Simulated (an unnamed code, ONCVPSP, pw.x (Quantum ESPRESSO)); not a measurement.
**pw.x on sc P: one setting changed**

Potential: optimised norm-conserving Vanderbilt (ONCV), ONCVPSP 4.0.1.1 (patched build), PBE; core [Ne], reference 3s2 3p1.5; waves: 3s: rc 1.60 bohr, ncon 4, nbas 7, qcut 4.9 1/bohr, 2 projectors, debl 2.7 Ha; 3p: rc 1.80 bohr, ncon 4, nbas 8, qcut 5.1 1/bohr, 2 projectors, debl 3.7 Ha; d scattering state at 0.3 Ha: rc 1.90 bohr, ncon 3, nbas 7, qcut 6.8 1/bohr, 1 projector; local part: polynomial inside 1.20 bohr (lpopt 5, dvloc0 2 Ha); core correction: Teter function, fcfact 2.25, rcfact 1.6. In the d channel the program set the typed energies aside and used 0.050 Ha.

The reference run (k-mesh 13³, cutoffs 50/200 Ry, Fermi–Dirac 0.01 Ry, mixing_beta 0.4, conv_thr 1e-9, no spin) gives 0.08 GPa at 14.621 Å³/atom, where all-electron LAPW gives 0.27 GPa. This run, with its own iteration cap, changes k-mesh points per axis to 1, a wrong or extreme entry chosen on purpose.

```
&control
  calculation='scf', prefix='x', pseudo_dir='./', outdir='./tmp', tstress=.true., disk_io='none'
/
&system
  ibrav=0, nat=1, ntyp=1, ecutwfc=50, ecutrho=200, nbnd=9,
  occupations='smearing', smearing='fd', degauss=0.01
/
&electrons
  conv_thr=1e-09, mixing_beta=0.4, electron_maxstep=70
/
ATOMIC_SPECIES
P 1.0 P.UPF
CELL_PARAMETERS angstrom
  2.44526365 0.00000000 0.00000000
  0.00000000 2.44526365 0.00000000
  0.00000000 0.00000000 2.44526365
ATOMIC_POSITIONS crystal
P 0.0000 0.0000 0.0000
K_POINTS automatic
1 1 1 0 0 0
```

```bash
pw.x < P.scf.in > P.scf.out
```

Problem. How does the run end?

Solution. It converges in 7 iterations; the free energy moves by +15.02 eV/atom and the pressure by +173.31 GPa. The result is not a property of the crystal.

```
Message from routine setup:
     using ibrav=0 with symmetry is DISCOURAGED, use correct ibrav instead
     lattice parameter (alat)  =       4.6209  a.u.
     unit-cell volume          =      98.6674 (a.u.)^3
     number of electrons       =         5.00
     number of Kohn-Sham states=            9
     kinetic-energy cutoff     =      50.0000  Ry
     charge density cutoff     =     200.0000  Ry
     scf convergence threshold =      1.0E-09
     Exchange-correlation= PBE
     number of k points=     1  Fermi-Dirac smearing, width (Ry)=  0.0100
     iteration #  1     ecut=    50.00 Ry     beta= 0.40
     total energy              =     -12.77724238 Ry
     estimated scf accuracy    <       0.06052628 Ry
     iteration #  2     ecut=    50.00 Ry     beta= 0.40
     total energy              =     -12.77452896 Ry
     estimated scf accuracy    <       0.01671579 Ry
     iteration #  3     ecut=    50.00 Ry     beta= 0.40
     total energy              =     -12.77609534 Ry
     estimated scf accuracy    <       0.00018904 Ry
     iteration #  4     ecut=    50.00 Ry     beta= 0.40
     total energy              =     -12.77612186 Ry
     estimated scf accuracy    <       0.00003700 Ry
     iteration #  5     ecut=    50.00 Ry     beta= 0.40
     total energy              =     -12.77612572 Ry
     estimated scf accuracy    <       0.00000014 Ry
     iteration #  6     ecut=    50.00 Ry     beta= 0.40
     total energy              =     -12.77612577 Ry
     estimated scf accuracy    <       0.00000014 Ry
     iteration #  7     ecut=    50.00 Ry     beta= 0.40
     the Fermi energy is    16.0793 ev
!    total energy              =     -12.77612579 Ry
     estimated scf accuracy    <          3.2E-10 Ry
     smearing contrib. (-TS)   =      -0.04158903 Ry
     The total energy is F=E-TS. E is the sum of the following terms:
     one-electron contribution =       6.49900538 Ry
     hartree contribution      =       0.49456335 Ry
     xc contribution           =      -4.37768334 Ry
     ewald contribution        =     -15.35042215 Ry
     convergence has been achieved in   7 iterations
          total   stress  (Ry/bohr**3)                   (kbar)     P=     1733.95
     Message from routine punch:
     Nothing written, as per user request (disk_io='none')
```

The run took about 0.3 s on one core of a shared host (Neoverse-V1, 32 threads, 247 GiB, load 17).

Quantum ESPRESSO was version 7.5.
